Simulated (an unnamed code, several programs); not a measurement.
Wurtzite GaSb, relaxed with PBE in the unnamed code (plane waves, PAW): the symmetry is P6_3mc (No. 186, hexagonal); a = 4.384 Å, c = 7.216 Å in the conventional setting, 30.03 Å³ an atom. Ga is surrounded by 4 Sb at 2.69–2.70 Å; Sb is surrounded by 4 Ga at 2.69–2.70 Å. The cell was then scaled with its shape and fractional coordinates held, which makes it stiffer than a relaxed compression. The calculation is spin-unpolarised, and the structure need not be a phase that has been made.

```tsv
V (Å³/atom)	E (meV/atom)
28.224	16.50
30.025	0.00
30.926	3.60
31.827	13.52
```

(1) Pass a cubic E = c₀ + c₁u + c₂u² + c₃u³, with u = V − 30.250 Å³, through these points.

(2) Where is the minimum, and what bulk modulus follows?

(3) Predict the energy and the pressure at the withheld volume, 29.124 Å³.

Results:

(1) c₀ = 0.24, c₁ = +2.088, c₂ = 4.442, c₃ = -0.2711 (meV and Å³).

(2) dE/du = 0 at u = -0.230, so V₀ = 30.02 Å³. B = V₀ d²E/dV² = 30.02 × (2c₂ + 6c₃u) = 30.02 × 9.259 = 278 meV/Å³, and 1 meV/Å³ is 0.16022 GPa: 45 GPa. A third-order Birch-Murnaghan fit to all five points gives 30.02 Å³ and 44 GPa.

(3) With u = -1.126: E ≈ 3.91 meV and P = −dE/dV ≈ +1.43 GPa. The run gives 3.93 meV and, from its stress, +1.45 GPa.

Run times: 5 of the runs behind this (PBE single point; inputs of 4 atoms) took 6 to 7.4 s of wall time each (median 6.7 s), on 2 threads of Arm Neoverse N1. Launch command: `dft run input.yaml --threads 2 --pin off --max-ram 2764MiB --backend cpu --events-out ev --progress --plain --runs-dir out`. The hosts were shared with other jobs. The unnamed code was a development build.
